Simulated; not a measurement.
# Two states of PdF₂

```
Pd F
1.0
     5.19539    0.00000    0.00000
     0.00000    5.19539    0.00000
     0.00000    0.00000    3.41520
Pd F
2 4
Direct
  0.00000 0.00000 0.00000
  0.50000 0.50000 0.50000
  0.30400 0.30400 0.00000
  0.69600 0.69600 0.00000
  0.80400 0.19600 0.50000
  0.19600 0.80400 0.50000
```

Method: PBE, with U_eff = 2.51 eV on Pd d (all-electron-ortho-atomic projectors); PAW, plane waves to 420 eV, 5×5×7 Γ-centred mesh, fermi-dirac occupations (width 0.1 eV), atoms fixed.

State A: Pd1 down, Pd2 up (collinear spin). State B: Pd1 up, Pd2 up (collinear spin).

Question: Compare the two self-consistent states.

Answer: State A is lower by 37.6 meV an atom at zero smearing.

| state | free energy (meV/atom) | largest moment in a small sphere (μB) | net moment (μB/cell) | gap on mesh (eV) | pressure (GPa) | largest force (eV/Å) |
| --- | --- | --- | --- | --- | --- | --- |
| A | 0.0 | 1.35 | 0.00 | 1.58 | -3.4 | 0.01 |
| B | 37.4 | 1.44 | 4.00 | 0.56 | -2.5 | 0.10 |

Origin: a known structure type with other elements, at an estimated volume, so it need not be a known compound. Caveats: an odd or shifted mesh can miss the band edges, so this level's true gap may be smaller.

Of two timed runs behind this (inputs of 6 atoms), the shorter took 33 s of wall time and the longer 79 s, on one thread (processor not recorded). Launch command: `dft run input.yaml --threads 1 --pin off --max-ram 2560MiB --backend cpu --events-out ev --progress --plain --runs-dir out`. The program was a development build.
